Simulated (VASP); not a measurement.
The system is TiO.

```
Ti O
1.0
     3.00943    0.00000    0.00000
    -1.50472    2.60625    0.00000
     0.00000    0.00000    2.93706
Ti O
1 1
Direct
  0.00000 0.00000 0.00000
  0.66667 0.33333 0.50000
```

The cell comes from a database or a generator and needn't be the stable form of this composition.

Base run:

| Property | Result |
| --- | --- |
| Program | VASP 6.6.1 |
| Functional | PBEsol |
| Potentials or basis | VASP PAW PBE potentials, release 64 (Ti_sv, O) |
| Cutoff | 520 eV |
| k mesh | 7 × 7 × 6 |
| Occupations | gaussian, width 0.05 eV |
| Spin | collinear spin, zero start |
| Starting moments | [0.0, 0.0] μB |
| Hubbard terms | Ti d U = 4 eV |

Its results: band gap on the k mesh none (metal or under the smearing width); pressure -25.4 GPa; net moment 0.00 μB per cell.

Problem. The run is repeated on the same cell with these changes: functional from PBEsol to LDA; potentials or basis from VASP PAW PBE potentials, release 64 (Ti_sv, O) to VASP PAW LDA potentials, release 64 (Ti_sv, O). What comes out?

Solution. Band gap on the k mesh none (metal or under the smearing width); pressure -31.0 GPa; net moment 0.00 μB per cell.

Caveats: the PAW data sets were made with another functional, which shifts forces and pressure a little (some runs); the pressure on the cell as given is tens of GPa (some runs).

Wall times with 2 atoms in the input: PBEsol+U single point, 12 s on one MPI rank of Intel Xeon 6975P-C (Granite Rapids); LDA+U single point, 16 s on one MPI rank of Intel Xeon Platinum 8375C (Ice Lake). Launch command: `mpirun -np 1 vasp_std > vasp.out`. The times give a sense of scale, and aren't a controlled comparison. The hosts were shared, so the times are rough.
